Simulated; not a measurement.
## CdTe (wurtzite type) under strong compression

```
Cd Te
1.0
     4.67464    0.00000    0.00000
    -2.33732    4.04836    0.00000
     0.00000    0.00000    7.66583
Cd Te
2 2
Direct
  0.33333 0.66667 0.00075
  0.66667 0.33333 0.50075
  0.33333 0.66667 0.37525
  0.66667 0.33333 0.87525
```

The cell comes from a relaxation on PAW files under the same functional, begun from a prototype that needn't be the stable phase.

Its volume is scaled, and at each volume shape and atoms are relaxed on PAW files; all methods then take that cell.

Level of theory: DFT with PBE, scalar-relativistic, in the program; a Γ-centred 9×9×5 k mesh, Fermi–Dirac smearing of 0.08 eV, no spin polarisation. LAPW: all electrons, basis error target 1 meV/atom; PAW: frozen-core files, cutoff 420 eV.

Energies are extrapolated to zero smearing and count from the unscaled cell; pressure is positive in compression; gaps take the mesh and a band path. No temperature or zero-point motion is included.

Spin–orbit coupling is left out, which matters for the heavy atoms.

```json
{"V/V0": "1.00", "V (Å³/atom)": "36.27", "P LAPW (GPa)": "0.01", "ΔE LAPW (eV/atom)": "0.000", "P PAW − LAPW (GPa)": "-0.01", "ΔE PAW − LAPW (meV/atom)": "0.0", "gap (eV)": "0.62", "space group": "P6_3mc", "shortest distance (Å)": "2.865"}
{"V/V0": "0.94", "V (Å³/atom)": "34.09", "P LAPW (GPa)": "2.52", "ΔE LAPW (eV/atom)": "0.016", "P PAW − LAPW (GPa)": "-0.01", "ΔE PAW − LAPW (meV/atom)": "-0.2", "gap (eV)": "–", "space group": "P6_3mc", "shortest distance (Å)": "2.807"}
{"V/V0": "0.88", "V (Å³/atom)": "31.92", "P LAPW (GPa)": "6.06", "ΔE LAPW (eV/atom)": "0.073", "P PAW − LAPW (GPa)": "-0.02", "ΔE PAW − LAPW (meV/atom)": "-0.3", "gap (eV)": "–", "space group": "P6_3mc", "shortest distance (Å)": "?"}
{"V/V0": "0.80", "V (Å³/atom)": "29.01", "P LAPW (GPa)": "13.21", "ΔE LAPW (eV/atom)": "0.242", "P PAW − LAPW (GPa)": "-0.03", "ΔE PAW − LAPW (meV/atom)": "-0.7", "gap (eV)": "–", "space group": "P6_3mc", "shortest distance (Å)": "2.657"}
{"V/V0": "0.72", "V (Å³/atom)": "26.11", "P LAPW (GPa)": "23.9", "ΔE LAPW (eV/atom)": "0.574", "P PAW − LAPW (GPa)": "-0.03", "ΔE PAW − LAPW (meV/atom)": "-1.0", "gap (eV)": "–", "space group": "P6_3mc", "shortest distance (Å)": "2.551"}
```

Q: Fill in "shortest distance (Å)" for the row "0.88".

A: 2.747.

Q: Fit the Vinet equation to the LAPW pressures over the whole range, with residuals weighted by 1/(|P| + 0.03·Pmax).

A: V0 = 36.28 Å³/atom, B0 = 35.3 GPa and B0′ = 4.62, and the fit misses no point by more than 0.17 GPa. A fit over so wide a range pins B0 less well than one near rest.

Q: From the table, what is the rise of the enthalpy H = E + pV up to the last row, and how stiff is the crystal between the last two rows?

A: ΔH = 0.574 eV + (23.9 GPa × 26.11 Å³ − 0.01 GPa × 36.27 Å³) × 0.006242 eV/(GPa·Å³) = 4.47 eV/atom, of which pV makes 87 %. The mean bulk modulus there is −ΔP/Δln V = 102 GPa.

Q: How do the Löwdin populations by LAPW change from the unscaled cell to the last row?

A: Cd 5s 0.89 → 0.81, Te 5s 1.91 → 1.85, Te 5p 5.02 → 5.13 electrons an atom. These are projections on the shells that the free atoms fill; 0.41 e a cell lies outside them at the start and 0.51 e at the end.

Run times: 10 timed runs behind this (inputs of 4 atoms) took 12 s to 1.7 min of wall time each (median 48 s), on one thread of Intel Xeon Platinum 8488C (Sapphire Rapids). Launch command: `dft run input.yaml --threads 1 --pin off --max-ram 3072MiB --backend cpu --events-out ev --progress --plain --runs-dir out`. The hosts were shared, so the times are rough. The program was a development build.
